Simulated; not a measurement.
## From the elastic tensor of ScCu₂ to moduli and sound speeds

Computed with DFT PBE, scalar-relativistic, plane waves, PAW. Settings: 420 eV plane-wave cutoff, Γ-centred 16×16×16 mesh, Gaussian smearing of 0.10 eV. No spin polarisation.

Space group I4/mmm (No. 139), tetragonal, a = 3.310 Å, c = 8.363 Å. Around Sc lie 10 Cu at 2.73–2.75 Å and 4 Sc at 3.31 Å; Cu is surrounded by 4 Cu at 2.67 Å, 5 Sc at 2.73–2.75 Å, 1 Cu at 2.90 Å and 4 Cu at 3.31 Å.

The cell was found from a structure generator's guess, not taken from experiment. In a metal, frequencies and elastic constants depend on the k mesh and the smearing, soft modes and shear constants most.

Relaxed-ion constants (GPa, on the Cartesian axes of the calculation):
C11 = 130.2, C12 = 89.0, C13 = 76.8, C22 = 130.2, C23 = 76.8, C33 = 169.3, C44 = 47.8, C55 = 47.8, C66 = 90.5 GPa; the others vanish.

Density 6.235 g/cm³; 3 atoms in 45.82 Å³.

* Bulk modulus, Voigt / Reuss / Hill: 101.7 / 101.0 / 101.3 GPa
* Shear modulus, Voigt / Reuss / Hill: 49.7 / 39.9 / 44.8 GPa
* Young's modulus: 117 GPa
* Poisson ratio: 0.307
* Pugh ratio B/G: 2.26 (over 1.75, the rule of thumb for ductile)
* Universal anisotropy index: 1.24
* Longitudinal and transverse sound speeds: 5083 and 2680 m/s
* Debye temperature from the mean sound speed: 360 K

Timing: the PBE elastic-constant run behind this (3 atoms in its input) took 24 min on one thread of Intel Xeon at 2.7 GHz, with a peak memory of 1.4 GiB. Launch command: `dft run input.yaml --threads 1 --pin off --max-ram 2560MiB --backend cpu --events-out ev --progress --plain --runs-dir out`. The host was shared, so the time is rough. The program was a development build.
